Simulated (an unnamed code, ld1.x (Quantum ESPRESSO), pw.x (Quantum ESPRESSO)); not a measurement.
# From atom to crystal: TM potential for chromium (Cr)

* Element: chromium
* Generator: ld1.x (Quantum ESPRESSO) 7.5
* Type: norm-conserving Troullier–Martins (Kleinman–Bylander form)
* Functional: PBE
* Relativity: scalar-relativistic
* Frozen core: [Ar]
* Valence charge: 6
* Reference configuration: 3d5 4s1 4p0
* Partial waves: 4s (bound): rc 2.74 bohr; 4p (bound, empty): rc 3.16 bohr; 3d (bound): rc 2.04 bohr
* Local potential: all-electron potential smoothed inside 2.68 bohr (lloc = -1)
* Core correction: none

Atomic tests: cutoffs needed: 60 Ry and 80 Ry (the cutoffs (Ry, on a coarse ladder) from which the occupation-weighted sum of valence levels, in a spherical-Bessel basis at the reference potential, stays within 10 and 1 mRy of its value at 400 Ry); ghost test: no extra level below or beside the all-electron valence levels (s, p, d, f tested) (spherical-Bessel basis up to 400 Ry, 20 bohr box); largest excitation error: -182 meV (all-electron minus pseudo) for 3d3 4s0 4p0, out of 7 test configurations.

Crystal test: bcc Cr in pw.x 7.5, no spin, 16³ k-points, Fermi–Dirac smearing 0.01 Ry, cutoffs 100/400 Ry. The reference is all-electron LAPW (unnamed code) with the same functional, mesh and smearing; V0 and B0 come from Birch–Murnaghan fits to the pressures at five volumes. Errors are pseudo minus all-electron; Δ is the rms difference of the E(V) curves that follow from these fits, minima aligned, over ±6 % about the mean V0. Mesh and smearing are coarse, so the numbers serve the comparison and aren't converged zero-temperature values; the lattice is a test structure that the element need not adopt. Spin polarisation and strong correlation are left out, which matters for this element.

All-electron: a0 = 2.849 Å (V0 = 11.56 Å³/atom), B0 = 256.7 GPa.

Question: How far does the potential miss the all-electron equation of state?

Answer: mean pressure error (GPa): +10.44; a0 (Å): 2.889; a0 error (%): +1.42; B0 error (%): -12.5; Δ (meV/atom): 26.1. The largest radius (3.16 bohr) exceeds half the bond length (2.33 bohr), so the spheres overlap, which is one possible source of error among others. This is a poor potential for the solid.

```json
{"V (Å³/atom)": "10.998", "P all-electron (GPa)": "14.15", "P pseudo (GPa)": "25.25"}
{"V (Å³/atom)": "11.288", "P all-electron (GPa)": "6.38", "P pseudo (GPa)": "17.12"}
{"V (Å³/atom)": "11.577", "P all-electron (GPa)": "-0.44", "P pseudo (GPa)": "9.97"}
{"V (Å³/atom)": "11.866", "P all-electron (GPa)": "-6.41", "P pseudo (GPa)": "3.70"}
{"V (Å³/atom)": "12.156", "P all-electron (GPa)": "-11.64", "P pseudo (GPa)": "-1.80"}
```

Question: At the middle volume, how do free energy and pressure move when the wave cutoff is lowered (ecutrho kept at four times it)?

Answer:

| cutoff (Ry) | shift of F (meV/atom) | shift of P (GPa) |
| --- | --- | --- |
| 45 | +1412.4 | -113.61 |
| 60 | +45.1 | -5.94 |
| 80 | +5.8 | +0.25 |

The run at the middle volume (145 k-points, 10 iterations) took about 18 s on one core of a shared host (Neoverse-V2, 48 threads, 185 GiB, load 15).
